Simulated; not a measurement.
ReO3-type BiBr3

Level of theory: DFT, PBE, scalar-relativistic, no spin polarisation; plane waves to 420 eV with PAW datasets, 6×6×6 k-mesh, Gaussian smearing of 0.05 eV; PAW files: the program's generated set soft_2.

```
Bi Br
1.0
     5.73541    0.00000    0.00000
     0.00000    5.73541    0.00000
     0.00000    0.00000    5.73541
Bi Br
1 3
Direct
  0.00000 0.00000 0.00000
  0.50000 0.00000 0.00000
  0.00000 0.00000 0.50000
  0.00000 0.50000 0.00000
```

The start was a prototype's sites filled with these elements. The Crystallography Open Database lists the compound in space groups C2/m, P21/c, so this is a trial structure. The ideal cubic cell shuts out tilts of the octahedra, which such structures often take.

The cell is relaxed to zero pressure at this level.

The cell has space group Pm-3m (read at 0.01 Å). In it the stress is 0.00, 0.00, 0.00, 0.00, 0.00, 0.00 GPa and the largest force component 0.000 eV/Å. Each change below starts from this cell, without further relaxation. Stress is in GPa, positive in compression, in the order xx, yy, zz, yz, xz, xy; energies are counted from the cell above.

Task: What happens when atom 2 (Br) is moved by 0.12 Å along y?

Result: The energy changes by 0.2 meV per cell, and the force on it along the shift is -0.0037 eV/Å (−F/u = 0.03 eV/Å²). Stress: -0.04, 0.01, 0.00, 0.00, 0.00, 0.00. The gap on the mesh goes from 0.80 eV to 0.82 eV.
| atom | Fx (eV/Å) | Fy | Fz |
| --- | --- | --- | --- |
| Bi1 | 0.000 | -0.041 | 0.000 |
| Br2 | 0.000 | -0.004 | 0.000 |
| Br3 | 0.000 | -0.005 | 0.000 |
| Br4 | 0.000 | 0.050 | 0.000 |

Task: A single strain component, atoms carried along, gave the stress -0.14, -1.72, -0.14, 0.00, 0.00, 0.00. Which component, and about how large?

Result: An engineering strain of 3 % in yy; the energy changes by 32.0 meV per cell.

Task: What stress follows from an engineering strain of -1 % in xx, atoms carried along?

Result: 0.72, 0.05, 0.05, 0.00, 0.00, 0.00 GPa; the energy changes by 4.2 meV per cell. The gap on the mesh goes from 0.80 eV to 0.75 eV.
The change of the stress over the strain gives a clamped-atom stiffness of about 72 GPa for this component, a secant value that lies under the elastic constant in tension and over it in compression, by several per cent for each per cent of strain.
In a harmonic crystal the energy would rise by V(½Cε² − σ₀ε), with σ₀ the stress of the unstrained cell, = 4.3 meV, which matches.

Task: All atoms and the cell are disturbed at random:
```
CELL_PARAMETERS angstrom
5.76485 0.03580 0.04270
0.03580 5.75888 0.03118
0.04270 0.03118 5.70161
ATOMIC_POSITIONS crystal
Bi 0.99512 0.03450 0.00249
Br 0.49260 0.99122 0.02066
Br 0.01945 0.01237 0.48790
Br 0.99283 0.46191 0.98895
```
Give the energy change, the stress and the forces.

Result: 158.4 meV per cell; stress -0.02, 5.09, 0.97, -0.11, -0.14, -0.07 GPa. The gap on the mesh goes from 0.80 eV to 1.16 eV.
```
atom  Fx (eV/Å)      Fy      Fz
 Bi1     -0.036  -1.684   0.018
 Br2      0.084  -0.104  -0.052
 Br3     -0.022  -0.138   0.116
 Br4     -0.025   1.926  -0.082
```

Task: All atoms and the cell are disturbed at random:
```xyz
4
Lattice="5.6984 0.0419 0.0340 0.0419 5.8649 -0.0434 0.0340 -0.0434 5.8360" Properties=species:S:1:pos:R:3 pbc="T T T"
Bi   -0.0173    0.0188   -0.0301
Br    2.8734   -0.0373    0.0292
Br    0.0610   -0.0128    2.9453
Br   -0.0301    2.9629   -0.0311
```
Give the energy change, the stress and the forces.

Result: 30.3 meV per cell; stress 0.28, -1.36, -1.06, 0.07, -0.04, -0.10 GPa. The gap on the mesh goes from 0.80 eV to 0.87 eV.
```tsv
atom	Fx (eV/Å)	Fy	Fz
Bi1	-0.045	0.009	-0.148
Br2	0.011	0.007	0.025
Br3	0.012	0.004	0.107
Br4	0.022	-0.020	0.016
```

1 move too small to change the energy by 0.15 meV is left out.

Kohn–Sham gaps of semilocal functionals lie under measured ones, often by a third or more. For elements this heavy, spin–orbit coupling would shift levels and gaps; it isn't included here. The program warned that the potential is rough where the density is thin (voids or gaps), so long spacings are poorly fixed.

Cost: 6 timed runs behind this (PBE single point; inputs of 4 atoms) took 3.8 to 22 s of wall time each (median 14 s), on 2 threads of Arm Neoverse V2. Launch command: `dft run input.yaml --threads 2 --pin off --max-ram 2662MiB --backend cpu --events-out ev --progress --plain --runs-dir out`. The hosts were shared with other jobs. The program was a development build.
